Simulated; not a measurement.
The calculation used an electronic-structure code, DFT PBE, scalar-relativistic, plane waves, PAW. All cells share a 420 eV cutoff and Γ-centred k meshes spaced at most about 0.3 Å⁻¹ (about 0.25 or finer for metals, 2π included). Spin is collinear in cells that carry moments; the others ran without spin or lost their moments.

All energies are static (0 K, no zero-point motion).

Question: Which of these relaxed structures of Mg₂TiO₃ is the lowest in energy?
A.
(no moments)
```xyz
6
Lattice="2.7551 1.5907 2.7017 -2.7551 1.5907 2.7017 0.0000 -3.1813 2.7017" Properties=species:S:1:pos:R:3 pbc="T T T"
Mg    0.0000    0.0000    2.6428
Mg    0.0000    0.0000    5.4623
Ti    0.0000    0.0000    0.0000
O    -1.3776    0.7953    1.3509
O     0.0000   -1.5907    1.3509
O     1.3776    0.7953    1.3509
```

B.
(parallel moments up to 0.9 μB)
```xyz
6
Lattice="5.3806 0.0000 0.0000 -2.6903 4.6597 0.0000 0.0000 0.0000 2.6997" Properties=species:S:1:pos:R:3 pbc="T T T"
Mg    2.6903    1.5532    0.0000
Mg    0.0000    3.1065    0.0000
Ti    0.0000    0.0000    0.0000
O     2.6903    0.0000    1.3499
O    -1.3451    2.3299    1.3499
O     1.3451    2.3299    1.3499
```

Answer: A. The other, B, lies 0.50 eV/atom higher. Forms: A R-3m; B P6/mmm. Counting O atoms around Mg and Ti (those within 1.25 times the shortest such distance or 1.15 times the sum of covalent radii; the shortest distance is added where it is long for a bond): A has Mg 3, Ti 6; B has Mg 6, Ti 12 from 3.0 Å. Both come from invented guesses. Shaken at random and relaxed again, A came back. The lowest form computed isn't among them: it has space group P-4m2 (No. 115), 12.9 Å³/atom and lies 278 meV/atom below the best shown.

In such compounds of Ti a zero gap at this level may well be an artefact, since no Hubbard U is applied. The magnetic state reached may not be the lowest. Cells without such a test can be saddle points. Some structure types and database cells were kept out of the candidates from the start, so a known form may be missing.
